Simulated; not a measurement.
This is a relaxation of cell and atoms with a plane-wave code on PtSSe (Janus 1T monolayer); the level of theory is HSE06. It starts from the r2SCAN minimum.

```yaml
crystal:
  lattice:
    - [3.61956372, 0.0, 0.0]
    - [-1.80978186, 3.1346341321, 0.0]
    - [0.0, 0.0, 29.8735123864]
  atoms:
    - { symbol: Pt, position: [0.0, 0.0, 0.3026626539] }
    - { symbol: S, position: [0.3333333333, 0.6666666667, 0.343450373] }
    - { symbol: Se, position: [0.6666666667, 0.3333333333, 0.2576976684] }
  periodic: [true, true, false]
kpoints:
  mp_grid: { grid: [6, 6, 1] }
hamiltonian:
  xc: hse06
scf:
  occupations: { method: fermi_dirac, width: 0.02 }
relax:
  f_tol: 0.005
  cell: {}
```

The trajectory has 5 recorded frames, each with positions in Å and forces in eV/Å. The last, and any step after a large change of cell, is solved on a basis re-selected at its cell; pressure is positive in compression.

Step 1: energy 0.0 meV/atom from step 1, largest force component 0.295 eV/Å
```xyz
3
Lattice="3.6196 0.0000 0.0000 -1.8098 3.1346 0.0000 0.0000 0.0000 29.8735" Properties=species:S:1:pos:R:3:forces:R:3 pbc="T T F"
Pt    0.0000    0.0000    9.0416    0.0000    0.0000   -0.0208
S     0.0000    2.0898   10.2601    0.0000    0.0000   -0.2744
Se    1.8098    1.0449    7.6983    0.0000    0.0000    0.2953
```

Step 2: energy -1.2 meV/atom from step 1, largest force component 0.248 eV/Å
```xyz
3
Lattice="3.6141 0.0000 0.0000 -1.8071 3.1299 0.0000 0.0000 0.0000 29.8735" Properties=species:S:1:pos:R:3:forces:R:3 pbc="T T F"
Pt    0.0000    0.0000    9.0384    0.0000    0.0000    0.0937
S     0.0000    2.0866   10.2281    0.0000    0.0000    0.1538
Se    1.8071    1.0433    7.7335    0.0000    0.0000   -0.2475
```

Step 3: energy -2.3 meV/atom from step 1, largest force component 0.015 eV/Å
```xyz
3
Lattice="3.6109 0.0000 0.0000 -1.8055 3.1271 0.0000 0.0000 0.0000 29.8735" Properties=species:S:1:pos:R:3:forces:R:3 pbc="T T F"
Pt    0.0000    0.0000    9.0409    0.0000    0.0000    0.0147
S     0.0000    2.0848   10.2437    0.0000    0.0000   -0.0108
Se    1.8055    1.0424    7.7154    0.0000    0.0000   -0.0039
```

Step 4: energy -2.3 meV/atom from step 1, largest force component 0.005 eV/Å
```xyz
3
Lattice="3.6094 0.0000 0.0000 -1.8047 3.1259 0.0000 0.0000 0.0000 29.8735" Properties=species:S:1:pos:R:3:forces:R:3 pbc="T T F"
Pt    0.0000    0.0000    9.0413    0.0000    0.0000    0.0048
S     0.0000    2.0839   10.2441    0.0000    0.0000   -0.0036
Se    1.8047    1.0420    7.7146    0.0000    0.0000   -0.0012
```

Step 5: energy -2.3 meV/atom from step 1, largest force component 0.005 eV/Å
```xyz
3
Lattice="3.6094 0.0000 0.0000 -1.8047 3.1259 0.0000 0.0000 0.0000 29.8735" Properties=species:S:1:pos:R:3:forces:R:3 pbc="T T F"
Pt    0.0000    0.0000    9.0413    0.0000    0.0000    0.0048
S     0.0000    2.0839   10.2441    0.0000    0.0000   -0.0036
Se    1.8047    1.0420    7.7146    0.0000    0.0000   -0.0012
```

The walk took 4 steps and changed the area by -0.6 %. The last SCF, on a fresh basis, lies 2.3 meV an atom below the first. Final cell: the sheet's in-plane cell has a = 3.609 Å, b = 3.609 Å (γ = 120.0°), and its outermost atoms lie 2.53 Å apart along the normal. Pt has 3 S at 2.41 Å and 3 Se at 2.47 Å; S has 3 Pt at 2.41 Å; Se has 3 Pt at 2.47 Å.

Question: What wall time did it need on 1 × NVIDIA H100 80GB HBM3 with 2 threads of AMD EPYC 7R13 Processor (Zen 3), with other jobs on the host, load about 2.1 per core, and what peak of host memory did it reach?

Answer: About 2.2 min, with a peak of 3.7 GiB.

No spin polarisation and no zero-point or thermal motion; the cell was built from a prototype and may be hypothetical.
